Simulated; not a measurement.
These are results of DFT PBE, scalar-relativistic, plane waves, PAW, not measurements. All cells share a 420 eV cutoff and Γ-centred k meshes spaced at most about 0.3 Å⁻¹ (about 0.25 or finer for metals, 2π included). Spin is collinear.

These are static total energies at zero pressure.

Question: Which of these relaxed structures of Cr4GeS2 is the lowest in energy?
A.
(parallel moments up to 1.1 μB)
```cif
data_structure
_symmetry_space_group_name_H-M 'P-3m1'
_symmetry_Int_Tables_number 164
_cell_length_a 4.9380
_cell_length_b 4.9380
_cell_length_c 5.4295
_cell_angle_alpha 90.000
_cell_angle_beta 90.000
_cell_angle_gamma 120.000
_cell_volume 114.66
loop_
_atom_site_label
_atom_site_type_symbol
_atom_site_symmetry_multiplicity
_atom_site_Wyckoff_symbol
_atom_site_fract_x
_atom_site_fract_y
_atom_site_fract_z
_atom_site_occupancy
Cr1 Cr 3 e 0.50000 0.00000 0.00000 1
Cr2 Cr 1 b 0.00000 0.00000 0.50000 1
Ge1 Ge 1 a 0.00000 0.00000 0.00000 1
S1 S 2 d 0.33333 0.66667 0.33559 1
```

B.
(parallel moments up to 1.5 μB)
```cif
data_structure
_symmetry_space_group_name_H-M 'P4/mmm'
_symmetry_Int_Tables_number 123
_cell_length_a 4.0493
_cell_length_b 4.0493
_cell_length_c 5.6872
_cell_angle_alpha 90.000
_cell_angle_beta 90.000
_cell_angle_gamma 90.000
_cell_volume 93.25
loop_
_atom_site_label
_atom_site_type_symbol
_atom_site_symmetry_multiplicity
_atom_site_Wyckoff_symbol
_atom_site_fract_x
_atom_site_fract_y
_atom_site_fract_z
_atom_site_occupancy
Cr1 Cr 4 i 0.00000 0.50000 0.25242 1
Ge1 Ge 1 c 0.50000 0.50000 0.00000 1
S1 S 1 a 0.00000 0.00000 0.00000 1
S2 S 1 d 0.50000 0.50000 0.50000 1
```

C.
(opposed, unequal moments (Cr +3.1, Cr -0.9 μB))
```cif
data_structure
_symmetry_space_group_name_H-M 'P4/mmm'
_symmetry_Int_Tables_number 123
_cell_length_a 3.5505
_cell_length_b 3.5505
_cell_length_c 8.3476
_cell_angle_alpha 90.000
_cell_angle_beta 90.000
_cell_angle_gamma 90.000
_cell_volume 105.23
loop_
_atom_site_label
_atom_site_type_symbol
_atom_site_symmetry_multiplicity
_atom_site_Wyckoff_symbol
_atom_site_fract_x
_atom_site_fract_y
_atom_site_fract_z
_atom_site_occupancy
Cr1 Cr 2 h 0.50000 0.50000 0.25617 1
Ge1 Ge 1 b 0.00000 0.00000 0.50000 1
Cr2 Cr 2 f 0.50000 0.00000 0.00000 1
S1 S 2 g 0.00000 0.00000 0.81341 1
```

Answer: C. The next of these, A, lies 78 meV/atom higher. Forms: C P4/mmm; A P-3m1; B P4/mmm. Counting Ge or S atoms around Cr (for each partner element, those within 1.25 times its shortest distance or 1.15 times the sum of covalent radii, where it is the nearest in units of that sum or under 1.3; a plus sign parts groups by distance over the sum of covalent radii; a slash parts the counts of unlike sites): C has Cr 4/4+4; A has Cr 4/2+6; B has Cr 6. All come from invented guesses. The lowest form computed isn't among them: it has space group Amm2 (No. 38), 14.6 Å³/atom and lies 170 meV/atom below the best shown. Even the lowest of the cells shown lies +0.19 eV/atom against the elements.

For metals, differences of a few meV/atom aren't resolved. No Hubbard U is applied to the 3d shell of Cr. The magnetic state reached may not be the lowest. Cells relaxed within their symmetry can be saddle points. Some structure types and database cells were kept out of the candidates from the start, so a known form may be missing.
